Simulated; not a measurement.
All numbers below come from DFT PBE, scalar-relativistic, plane waves, PAW. Settings: cutoff 420 eV, Γ-centred meshes spaced at most about 0.3 Å⁻¹, and about 0.25 Å⁻¹ or finer for metals (2π included), Gaussian smearing. No spin polarisation.

These are static total energies at zero pressure.

Question: Which of these relaxed structures of GaSb5P is the lowest in energy?
A. Space group P-3m1 (No. 164), trigonal, a = 4.238 Å, c = 26.345 Å. Ga is surrounded by 4 P at 2.49–2.53 Å and 3 Ga at 3.20 Å; Sb on its first site has 3 Sb at 2.91 Å; Sb on its second site is surrounded by 3 Sb at 2.91 Å and 3 Sb at 3.49 Å; P has 4 Ga at 2.49–2.53 Å; 3 more sites not described.
B. Space group P-3m1 (No. 164), trigonal, a = 4.265 Å, c = 24.949 Å. Ga is surrounded by 3 Sb at 2.72 Å, 1 Sb at 2.98 Å and 3 Ga at 3.07 Å; around Sb on its first site lie 3 Ga at 2.72 Å, 1 Ga at 2.98 Å and 3 P at 3.24 Å; Sb on its second site is surrounded by 3 P at 2.74 Å and 3 Sb at 3.39 Å; P is surrounded by 3 Sb at 2.74 Å and 3 Sb at 3.24 Å; 3 more sites not described.
C. Space group Amm2 (No. 38), orthorhombic, a = 7.433 Å, b = 8.543 Å, c = 6.142 Å. Ga has 5 Sb at 2.89–2.92 Å and 1 Sb at 3.22 Å; Sb on a site of symmetry 1 is surrounded by 1 P at 2.73 Å, 1 Ga at 2.89 Å, 4 Sb at 3.08–3.27 Å and 1 P at 3.55 Å; Sb on a site of symmetry mm2 has 1 Ga at 2.92 Å, 4 Sb at 3.08 Å and 1 Ga at 3.22 Å; P has 4 Sb at 2.73 Å and 4 Sb at 3.55 Å.

Answer: A. The next of these, B, lies 81 meV/atom higher. Counting P or Sb atoms around Ga (for each partner element, those within 1.25 times its shortest distance or 1.15 times the sum of covalent radii, where it is the nearest in units of that sum or under 1.3): A has Ga 4; B has Ga 4; C has Ga 6. A holds Sb–Sb nets (shortest 2.91 Å); B holds Sb–Sb nets (shortest 2.92 Å) (bonds between like non-metal atoms; other contacts aren't counted). All come from invented guesses.

No dispersion correction is applied, so the spacing and binding between layers, chains or molecules are poorly described (P-3m1 at 29.3 Å³/atom, P-3m1 at 28.1 Å³/atom), and this can change margins and order among such cells. Spin–orbit coupling, which can matter for Sb, is left out. Cells relaxed within their symmetry can be saddle points. Some structure types and database cells were kept out of the candidates from the start, so a known form may be missing.
